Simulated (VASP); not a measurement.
# Zr2B3 (C2/c) in VASP: notebook

Runs on Zr2B3. Level: PBE. Tasks: single point.

All numbers are computed with VASP 6.6.1; they aren't measurements. Logs are shortened: lines on timing, memory, paths and dates and some standing lists are left out, and cuts for length are marked.

## (1) The crystal as given

It takes space group C2/c (No. 15, monoclinic). Conventional cell: a = 8.950 Å, b = 5.201 Å, c = 5.763 Å, α = 90.00°, β = 122.98°, γ = 90.00°. Around Zr (site symmetry 1) lie 6 B at 2.00 to 2.17 Å. B (site symmetry 1) is surrounded by 4 Zr at 2.01 to 2.17 Å. B (site symmetry 2) has 4 Zr at 2.00 to 2.15 Å as nearest neighbours.

The cell was built by a generator and needn't be a form met in nature.

## (2) Single point, PBE

INCAR

```
PREC     = Accurate       # precision mode
ENCUT    = 520            # plane-wave cutoff, eV
EDIFF    = 1E-6           # SCF threshold, eV
ISMEAR   = 0              # smearing method
SIGMA    = 0.1            # smearing width, eV
LREAL    = False          # projectors in reciprocal space
LASPH    = True           # aspherical terms in the spheres
NELM     = 100            # most SCF steps
ALGO     = Fast           # electronic algorithm
ISIF     = 2              # what is computed and relaxed
LWAVE    = False          # write WAVECAR
LCHARG   = False          # write CHGCAR
GGA      = PE             # functional
NBANDS   = 44             # bands
```

KPOINTS

```
Automatic mesh
0
Gamma
  4 4 4
```

POSCAR

```
Zr2B3
1.0
    4.4751401027     -2.6003189168      0.0000000000
    4.4751401027      2.6003189168      0.0000000000
   -3.1369814216      0.0000000000      4.8338399306
Zr B
4 6
Direct
    0.1641000000      0.6461000000      0.9534000000
    0.3539000000      0.8359000000      0.5466000000
    0.8359000000      0.3539000000      0.0466000000
    0.6461000000      0.1641000000      0.4534000000
    0.9380000000      0.7480000000      0.2380000000
    0.2520000000      0.0620000000      0.2620000000
    0.0620000000      0.2520000000      0.7620000000
    0.7480000000      0.9380000000      0.7380000000
    0.4330000000      0.5670000000      0.7500000000
    0.5670000000      0.4330000000      0.2500000000
```

Potentials or basis: VASP PAW PBE potentials, release 64 (Zr_sv, B).

The run is started by

```bash
> cat potpaw_PBE.64/Zr_sv/POTCAR potpaw_PBE.64/B/POTCAR > POTCAR
> mpirun -np 1 vasp_std > vasp.out
```

OUTCAR:

```text
PREC = Accurate
   ENCUT = 520
   EDIFF = 1E-6
   ISMEAR = 0
   LREAL = False
   LASPH = True
   NELM = 100
   ISIF = 2
   GGA = PE

 ion  position               nearest neighbor table
   1  0.164  0.646  0.953-   9 2.00   7 2.01   8 2.12   6 2.15  10 2.15   5 2.17   2 2.87   3 2.91
                             3 3.07   3 3.10   2 3.57   2 3.59   2 3.59   4 3.78   4 3.78   4 3.82
   2  0.354  0.836  0.547-   9 2.00   8 2.01   7 2.12   5 2.15  10 2.15   6 2.17   1 2.87   4 2.91
                             4 3.07   4 3.10   1 3.57   1 3.59   1 3.59   3 3.78   3 3.78   3 3.82
   3  0.836  0.354  0.047-  10 2.00   5 2.01   6 2.12   8 2.15   9 2.15   7 2.17   4 2.87   1 2.91
                             1 3.07   1 3.10   4 3.57   4 3.59   4 3.59   2 3.78   2 3.78   2 3.82
   4  0.646  0.164  0.453-  10 2.00   6 2.01   5 2.12   7 2.15   9 2.15   8 2.17   3 2.87   2 2.91
                             2 3.07   2 3.10   3 3.57   3 3.59   3 3.59   1 3.78   1 3.78   1 3.82
   5  0.938  0.748  0.238-   3 2.01   4 2.12   2 2.15   1 2.17
   6  0.252  0.062  0.262-   4 2.01   3 2.12   1 2.15   2 2.17
   7  0.062  0.252  0.762-   1 2.01   2 2.12   4 2.15   3 2.17
   8  0.748  0.938  0.738-   2 2.01   1 2.12   3 2.15   4 2.17
   9  0.433  0.567  0.750-   1 2.00   2 2.00   3 2.15   4 2.15
  10  0.567  0.433  0.250-   3 2.00   4 2.00   1 2.15   2 2.15

  LATTYP: Found a base centered monoclinic cell.
 ALAT       =     8.9502802054
 B/A-ratio  =     0.5810586612
 C/A-ratio  =     0.6438370603
 COS(beta)  =    -0.5443764673

  Lattice vectors:

 A1 = (   4.4751401027,  -2.6003189168,   0.0000000000)
 A2 = (   4.4751401027,   2.6003189168,   0.0000000000)
 A3 = (  -3.1369814216,   0.0000000000,   4.8338399306)

Analysis of symmetry for initial positions (statically):
=====================================================================
 Subroutine PRICEL returns:
 Original cell was already a primitive cell.

 Routine SETGRP: Setting up the symmetry group for a
 base centered monoclinic supercell.

 Subroutine GETGRP returns: Found  4 space group operations
 (whereof  2 operations were pure point group operations)
 out of a pool of  4 trial point group operations.

The static configuration has the point symmetry S_2 .
 The point group associated with its full space group is C_2h.

Analysis of symmetry for dynamics (positions and initial velocities):
=====================================================================
 Subroutine PRICEL returns:
 Original cell was already a primitive cell.

 Routine SETGRP: Setting up the symmetry group for a
 base centered monoclinic supercell.

 Subroutine GETGRP returns: Found  4 space group operations
 (whereof  2 operations were pure point group operations)
 out of a pool of  4 trial point group operations.

The dynamic configuration has the point symmetry S_2 .
 The point group associated with its full space group is C_2h.

 Subroutine INISYM returns: Found  4 space group operations
 (whereof  2 operations are pure point group operations),
 and found     1 'primitive' translations

----------------------------------------------------------------------------------------

                                     Primitive cell

  volume of cell :     112.5008

  direct lattice vectors                    reciprocal lattice vectors
     4.475140103 -2.600318917  0.000000000     0.111728346 -0.192284107  0.072507520
     4.475140103  2.600318917  0.000000000     0.111728346  0.192284107  0.072507520
    -3.136981422  0.000000000  4.833839931     0.000000000  0.000000000  0.206874869

  length of vectors
     5.175764427  5.175764427  5.762522097     0.233909686  0.233909686  0.206874869

  position of ions in fractional coordinates (direct lattice)
     0.164100000  0.646100000  0.953400000
     0.353900000  0.835900000  0.546600000
     0.835900000  0.353900000  0.046600000
     0.646100000  0.164100000  0.453400000
     0.938000000  0.748000000  0.238000000
     0.252000000  0.062000000  0.262000000
     0.062000000  0.252000000  0.762000000
     0.748000000  0.938000000  0.738000000
     0.433000000  0.567000000  0.750000000
     0.567000000  0.433000000  0.250000000

  ion indices of the primitive-cell ions
   primitive index   ion index
                 1           1
                 2           2
                 3           3
                 4           4
                 5           5
                 6           6
                 7           7
                 8           8
                 9           9
                10          10

----------------------------------------------------------------------------------------

 KPOINTS: Automatic mesh

Automatic generation of k-mesh.
 Grid dimensions read from file:
 generate k-points for:    4    4    4

 Generating k-lattice:

  Cartesian coordinates                     Fractional coordinates (reciprocal lattice)
[... 74 lines left out ...]
   LRPA    =     F    only Hartree local field effects (RPA)
 non-spin polarized calculation
 RMM-DIIS sequential band-by-band and
 Gauss-broadening in eV      SIGMA  =   0.10
  energy-cutoff  :      520.00
  volume of cell :      112.50
 maximum number of plane-waves:      3053
 NGX is ok and might be reduce to    40
   NGX = 19   NGY = 19   NGZ = 21

 number of electron      65.9999999 magnetization

 Free energy of the ion-electron system (eV)
  ---------------------------------------------------
  ext. energy  EPLUGINS =         0.00000000
  ---------------------------------------------------
  free energy    TOTEN  =       -55.84220963 eV

  energy without entropy =      -55.82620162  energy(sigma->0) =      -55.83420562

 E-fermi :   9.4897     XC(G=0): -12.0771

 val. band max:        9.4838520144   @ k =   0.2500   0.0000   0.2500
 cond. band min:       9.4969501184   @ k =  -0.2500   0.5000   0.2500
 fundamental gap:      0.0130981040
 Fermi energy:         9.4897124017

 k-point     1 :       0.0000    0.0000    0.0000
  band No.  band energies     occupation
      1     -37.7816      2.00000
      2     -37.6450      2.00000
      3     -37.5854      2.00000
      4     -37.4809      2.00000
      5     -16.7946      2.00000
      6     -16.6625      2.00000
[... 36 lines left out ...]
     43      12.8365      0.00000
     44      13.9482      0.00000

 k-point     2 :       0.2500    0.0000    0.0000
  band No.  band energies     occupation
      1     -37.7528      2.00000
      2     -37.6325      2.00000
      3     -37.6033      2.00000
      4     -37.5060      2.00000
      5     -16.7797      2.00000
      6     -16.6696      2.00000
[... 36 lines left out ...]
     43      13.9237      0.00000
     44      14.2204      0.00000

 k-point     3 :       0.5000    0.0000    0.0000
  band No.  band energies     occupation
      1     -37.7021      2.00000
      2     -37.6610      2.00000
      3     -37.5853      2.00000
      4     -37.5477      2.00000
      5     -16.6790      2.00000
      6     -16.6753      2.00000
[... 36 lines left out ...]
     43      14.9164      0.00000
     44      15.1188      0.00000

 k-point     4 :       0.2500    0.2500    0.0000
  band No.  band energies     occupation
      1     -37.7523      2.00000
      2     -37.6400      2.00000
      3     -37.5979      2.00000
      4     -37.5042      2.00000
      5     -16.7970      2.00000
      6     -16.7313      2.00000
[... 882 lines left out ...]
     43      13.9938      0.00000
     44      14.0929      0.00000

 k-point    23 :      -0.2500    0.2500    0.5000
  band No.  band energies     occupation
      1     -37.6781      2.00000
      2     -37.6781      2.00000
      3     -37.5702      2.00000
      4     -37.5702      2.00000
      5     -16.7028      2.00000
      6     -16.7028      2.00000
[... 36 lines left out ...]
     43      14.0179      0.00000
     44      14.0186      0.00000

 k-point    24 :       0.5000    0.5000    0.5000
  band No.  band energies     occupation
      1     -37.6934      2.00000
      2     -37.6934      2.00000
      3     -37.5544      2.00000
      4     -37.5544      2.00000
      5     -16.6323      2.00000
      6     -16.6323      2.00000
[... 36 lines left out ...]
     43      14.5245      0.00000
     44      14.5265      0.00000

------------------------ aborting loop because EDIFF is reached ----------------------------------------

  FORCE on cell =-STRESS in cart. coord.  units (eV):
  Direction    XX          YY          ZZ          XY          YZ          ZX
  --------------------------------------------------------------------------------------
  -------------------------------------------------------------------------------------
  Total       59.6869911     54.5791605     49.8210677      0.0000000      0.0000000     -0.4955338
  in kB      850.0309838    777.2879254    709.5256507      0.0000000      0.0000000     -7.0571337
  external PRESSURE =     778.9481866 kB  Pullay stress =       0.0000000 kB

 VOLUME and BASIS-vectors are now :
 -----------------------------------------------------------------------------
  energy-cutoff  :      520.00
  volume of cell :      112.50
      direct lattice vectors                 reciprocal lattice vectors
     4.475140103 -2.600318917  0.000000000     0.111728346 -0.192284107  0.072507520
     4.475140103  2.600318917  0.000000000     0.111728346  0.192284107  0.072507520
    -3.136981422  0.000000000  4.833839931     0.000000000  0.000000000  0.206874869

 POSITION                                       TOTAL-FORCE (eV/Angst)
 -----------------------------------------------------------------------------------
      0.63496      1.25335      4.60858        -0.679268      2.130623     -1.580930
      3.60985      1.25335      2.64218         0.679268      2.130623      1.580930
      5.17834     -1.25335      0.22526         0.679268     -2.130623      1.580930
      2.20345     -1.25335      2.19166        -0.679268     -2.130623     -1.580930
      6.79848     -0.49406      1.15045         2.081148      0.270761      0.342702
      0.58330     -0.49406      1.26647        -2.081148      0.270761     -0.342702
     -0.98519      0.49406      3.68339        -2.081148     -0.270761     -0.342702
      5.22999      0.49406      3.56737         2.081148     -0.270761      0.342702
      2.12240      0.34844      3.62538         0.000000     -2.015195      0.000000
      3.69089     -0.34844      1.20846         0.000000      2.015195      0.000000
 -----------------------------------------------------------------------------------
    total drift:                               -0.000000      0.000000      0.000000

  FREE ENERGIE OF THE ION-ELECTRON SYSTEM (eV)
  ---------------------------------------------------
  free  energy   TOTEN  =       -55.8422096272 eV

  energy  without entropy=      -55.8262016197  energy(sigma->0) =      -55.83420562
```

Run time: 2 min. Hardware: 1 thread of Intel Xeon 6975P-C (Granite Rapids), shared host; peak memory 0.3 GiB.

What came out:

```yaml
Free_energy: -55.8422 eV
Pressure: 77.9 GPa
Largest_force: 2.739 eV/Å
Band_gap_on_the_k_mesh: none (metal or under the smearing width)
```

Forces on the atoms (eV/Å):
```
Zr  -0.679  2.131 -1.581
Zr   0.679  2.131  1.581
Zr   0.679 -2.131  1.581
Zr  -0.679 -2.131 -1.581
B    2.081  0.271  0.343
B   -2.081  0.271 -0.343
B   -2.081 -0.271 -0.343
B    2.081 -0.271  0.343
B    0.000 -2.015  0.000
B    0.000  2.015  0.000
```

Caveat: the k mesh is coarse (spacing up to 0.37 Å⁻¹), so the values aren't converged; the pressure on the cell as given is tens of GPa; forces of over 1 eV/Å show positions far from the minimum, so gaps and moduli don't describe the material at rest.

## (3) Single point, PBE

This run uses another cell than the first one, of 14.68 Å³/atom, 1.304 times its volume.

INCAR

```
PREC = Accurate
ENCUT = 520
EDIFF = 1E-6
ISMEAR = 0
SIGMA = 0.1
LREAL = False
LASPH = True
NELM = 100
ALGO = Fast
ISIF = 2
LWAVE = False
LCHARG = False
GGA = PE
NBANDS = 44
```

KPOINTS is that of step 2.

POSCAR

```
Zr2B3
1.0
    4.5817454939     -2.6458795659      0.0626224018
    4.5817454939      2.6458795659      0.0626224018
   -3.1440677842      0.0000000000      6.0099212926
Zr B
4 6
Direct
    0.1242212260      0.6242465911      0.8725634930
    0.3757534089      0.8757787740      0.6274365070
    0.8757787740      0.3757534089      0.1274365070
    0.6242465911      0.1242212260      0.3725634930
    1.0661864485      0.7501228872      0.2498671591
    0.2498771128     -0.0661864485      0.2501328409
   -0.0661864485      0.2498771128      0.7501328409
    0.7501228872      1.0661864485      0.7498671591
    0.5664042767      0.4335957233      0.7500000000
    0.4335957233      0.5664042767      0.2500000000
```

Potentials or basis: VASP PAW PBE potentials, release 64 (Zr_sv, B).

The run is started by

```bash
> cat potpaw_PBE.64/Zr_sv/POTCAR potpaw_PBE.64/B/POTCAR > POTCAR
> mpirun -np 1 vasp_std > vasp.out
```

Run time: 2.5 min. Hardware: 1 thread of Intel Xeon 6975P-C (Granite Rapids), shared host; peak memory 0.32 GiB.

Results (log left out):

```
Free energy            : -76.7716 eV
Pressure               : 0.3 GPa
Largest force          : 0.027 eV/Å
Band gap on the k mesh : none (metal or under the smearing width)
```

Forces on the atoms (eV/Å):
```
Zr  -0.003 -0.001 -0.017
Zr   0.003 -0.001  0.017
Zr   0.003  0.001  0.017
Zr  -0.003  0.001 -0.017
B   -0.024  0.012  0.000
B    0.024  0.012  0.000
B    0.024 -0.012  0.000
B   -0.024 -0.012  0.000
B    0.000  0.026  0.000
B    0.000 -0.026  0.000
```

Stress tensor (GPa, compression positive):
```
0.21 0.00 0.02
0.00 0.23 0.00
0.02 0.00 0.39
```

Levels at points of the mesh, in eV from the Fermi level:
| k point | band 30 | band 31 | band 32 | band 33 | band 34 | band 35 | band 36 | band 37 |
| --- | --- | --- | --- | --- | --- | --- | --- | --- |
| (0.00, 0.00, 0.00) | -1.59 | -0.21 | -0.21 | 0.09 | 0.44 | 0.45 | 1.81 | 1.82 |
| (0.50, 0.00, 0.00) | -1.46 | -0.93 | -0.92 | -0.21 | -0.21 | 1.33 | 1.33 | 2.26 |
| (0.50, 0.50, 0.00) | -1.36 | -1.11 | -0.70 | -0.03 | 0.58 | 0.69 | 1.40 | 1.79 |
| (0.00, 0.00, 0.50) | -1.69 | -0.25 | -0.25 | -0.25 | -0.25 | 2.46 | 2.46 | 2.65 |
| (0.50, 0.00, 0.50) | -1.36 | -1.11 | -0.70 | -0.03 | 0.58 | 0.68 | 1.40 | 1.79 |
| (0.50, 0.50, 0.50) | -1.46 | -0.92 | -0.92 | -0.21 | -0.21 | 1.33 | 1.33 | 2.25 |

## (4) Single point, PBE

This run uses another cell than the first one, of 14.70 Å³/atom, 1.307 times its volume.

INCAR

```
PREC     = Accurate       # precision mode
ENCUT    = 520            # plane-wave cutoff, eV
EDIFF    = 1E-7           # SCF threshold, eV
ISMEAR   = 0              # smearing method
SIGMA    = 0.1            # smearing width, eV
LREAL    = False          # projectors in reciprocal space
LASPH    = True           # aspherical terms in the spheres
NELM     = 100            # most SCF steps
ALGO     = Fast           # electronic algorithm
ISIF     = 2              # what is computed and relaxed
LWAVE    = False          # write WAVECAR
LCHARG   = False          # write CHGCAR
GGA      = PE             # functional
NBANDS   = 44             # bands
```

KPOINTS

```
Automatic mesh
0
Gamma
  9 9 9
```

POSCAR

```
Zr2B3
1.0
    2.6447975007      1.5269745490      6.0667284574
   -2.6447975007      1.5269745490      6.0667284574
    0.0000000000     -3.0539490979      6.0667284574
Zr B
4 6
Direct
    0.6244131327      0.6244131327      0.6244131327
    0.8755868673      0.8755868673      0.8755868673
    0.3755868673      0.3755868673      0.3755868673
    0.1244131327      0.1244131327      0.1244131327
    0.7500000000      0.9337876318      0.5662123682
    0.9337876318      0.5662123682      0.7500000000
    0.2500000000      0.0662123682      0.4337876318
    0.0662123682      0.4337876318      0.2500000000
    0.4337876318      0.2500000000      0.0662123682
    0.5662123682      0.7500000000      0.9337876318
```

The run is started by

```bash
> cat potpaw_PBE.64/Zr_sv/POTCAR potpaw_PBE.64/B/POTCAR > POTCAR
> mpirun -np 1 vasp_std > vasp.out
```

Wall time 26 min (1 thread of Intel Xeon 6975P-C (Granite Rapids), shared host); peak memory 0.63 GiB.

The run converged. Its results:

* Free energy: -76.7947 eV
* Pressure: 0.1 GPa
* Largest force: 0.014 eV/Å
* Band gap on the k mesh: none (metal or under the smearing width)

Forces on the atoms (eV/Å):
```
Zr   0.000  0.000 -0.008
Zr   0.000  0.000  0.008
Zr   0.000  0.000  0.008
Zr   0.000  0.000 -0.008
B   -0.007  0.012  0.000
B    0.014  0.000  0.000
B    0.007 -0.012  0.000
B   -0.014  0.000  0.000
B    0.007  0.012  0.000
B   -0.007 -0.012  0.000
```

Levels at points of the mesh, in eV from the Fermi level:
```csv
k point,band 30,band 31,band 32,band 33,band 34,band 35,band 36,band 37
"(0.00, 0.00, 0.00)",-1.53,-0.14,-0.14,0.17,0.49,0.49,1.88,1.88
```

## (5) The runs side by side

| cell | k mesh | further INCAR settings | mesh quality | gap on the mesh (eV) | pressure (GPa) | largest force (eV/Å) |
| --- | --- | --- | --- | --- | --- | --- |
| C2/c, 11.25 Å³/atom | 4 × 4 × 4 | ALGO = Fast; EDIFF = 1e-06; NBANDS = 44 | coarse | none | 77.9 | 2.74 |
| C2/c, 14.68 Å³/atom | 4 × 4 × 4 | ALGO = Fast; EDIFF = 1e-06; NBANDS = 44 | not flagged | none | 0.3 | 0.03 |
| R-3c, 14.7 Å³/atom | 9 × 9 × 9 | ALGO = Fast; EDIFF = 1e-07; NBANDS = 44 | not flagged | none | 0.1 | 0.01 |

Alike in all rows: task single point; level PBE; potentials or basis VASP PAW PBE potentials, release 64 (Zr_sv, B); no spin polarisation; cutoff (eV) 520; smearing gaussian 0.1 eV.

Caveats: some runs use coarse meshes; the pressure on the cell as given is tens of GPa (some runs); forces of over 1 eV/Å show positions far from the minimum, so gaps and moduli don't describe the material at rest (some runs).

Total energies depend on the potentials used, so only differences within one code and one set of settings carry meaning.
